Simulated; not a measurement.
**Equation of state of antimony, dhcp**

All numbers below come from an electronic-structure code, DFT, BLYP, plane waves (420 eV) with PAW, scalar-relativistic. The PAW files were generated under PBE, with cores re-solved for the functional.

The cell is scaled uniformly from the relaxed one, with fractional coordinates and shape fixed. Energies are extrapolated to zero smearing, pressures are those at the given smearing. Magnetic state: spin not included.

| V (Å³/atom) | E − E₀ (meV/atom) | P (GPa) |
| --- | --- | --- |
| 26.710 | 76.7 | 7.73 |
| 27.924 | 30.7 | 4.55 |
| 29.138 | 6.7 | 2.00 |
| 30.352 | 0.0 | -0.02 |
| 31.566 | 7.1 | -1.62 |
| 32.780 | 25.0 | -2.89 |
| 33.994 | 51.4 | -3.89 |

Q: Fit a third-order Birch-Murnaghan equation.

A: V₀ = 30.29 Å³/atom, B₀ = 46 GPa, B₀′ = 4.8.

Cost: 7 timed runs behind this (BLYP equation of state; inputs of 4 atoms) took 4.3 to 5.1 s of wall time each (median 4.5 s), on 2 threads of Arm Neoverse V2. The hosts were shared, so the times are rough. The program was a development build.
